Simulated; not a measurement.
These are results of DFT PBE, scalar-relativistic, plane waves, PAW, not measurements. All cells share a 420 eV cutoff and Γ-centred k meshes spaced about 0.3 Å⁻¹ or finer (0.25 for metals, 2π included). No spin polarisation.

Temperature and zero-point effects are left out.

Two relaxed structures of Mg2Zn3O:

A.

```cif
data_structure
_symmetry_space_group_name_H-M 'P4/nmm:1'
_symmetry_Int_Tables_number 129
_cell_length_a 2.9988
_cell_length_b 2.9988
_cell_length_c 19.4033
_cell_angle_alpha 90.000
_cell_angle_beta 90.000
_cell_angle_gamma 90.000
_cell_volume 174.49
loop_
_atom_site_label
_atom_site_type_symbol
_atom_site_symmetry_multiplicity
_atom_site_Wyckoff_symbol
_atom_site_fract_x
_atom_site_fract_y
_atom_site_fract_z
_atom_site_occupancy
Mg1 Mg 2 c 0.50000 0.00000 0.82122 1
Mg2 Mg 2 c 0.50000 0.00000 0.05537 1
Zn1 Zn 2 c 0.00000 0.50000 0.72204 1
Zn2 Zn 2 c 0.00000 0.50000 0.36354 1
Zn3 Zn 2 c 0.00000 0.50000 0.54518 1
O1 O 2 c 0.50000 0.00000 0.94421 1
```

B.

```cif
data_structure
_symmetry_space_group_name_H-M 'P-3m1'
_symmetry_Int_Tables_number 164
_cell_length_a 3.0200
_cell_length_b 3.0200
_cell_length_c 11.1382
_cell_angle_alpha 90.000
_cell_angle_beta 90.000
_cell_angle_gamma 120.000
_cell_volume 87.98
loop_
_atom_site_label
_atom_site_type_symbol
_atom_site_symmetry_multiplicity
_atom_site_Wyckoff_symbol
_atom_site_fract_x
_atom_site_fract_y
_atom_site_fract_z
_atom_site_occupancy
Mg1 Mg 2 d 0.66667 0.33333 0.88808 1
Zn1 Zn 2 d 0.33333 0.66667 0.68678 1
Zn2 Zn 1 b 0.00000 0.00000 0.50000 1
O1 O 1 a 0.00000 0.00000 0.00000 1
```

Question: Which form is favoured at zero pressure, and by what margin per atom?

Answer: B is lower, by 13 meV/atom. A has space group P4/nmm (No. 129), 14.5 Å³/atom and no gap on its mesh; B has space group P-3m1 (No. 164), 14.7 Å³/atom and no gap. Counting Mg or Zn atoms around O (for each partner element, those within 1.25 times its shortest distance or 1.15 times the sum of covalent radii, where it is the nearest in units of that sum or under 1.3), A and B both have O 6. Both come from trial cells of a structure search.

For metals, differences of a few meV/atom aren't resolved. Trial moments fell under 0.15 μB along the way in P4/nmm and P-3m1; another start might hold them. With atoms moved at random, A ended within 5 meV/atom of its own energy, in a cell of lower symmetry. With atoms moved at random, B ended within 5 meV/atom of its own energy, in a cell of lower symmetry.

Wall times, where recorded: PBE single point (4 runs, 6 to 12 atoms), 5.9 to 20 s each on one thread; PBE cell relaxation (2 runs, 6 to 12 atoms), 42 s to 1.9 min each on one thread; PBE phonon run, 6.5 min on 3 threads. They ran on Intel Xeon 6975P-C (Granite Rapids). Launch command of the longest: `dft run input.yaml --threads 3 --pin off --max-ram 7680MiB --backend cpu --events-out ev --progress --plain --runs-dir out`. Each time covers all that its run computed. The hosts were shared, so the times are rough. The program was a development build.
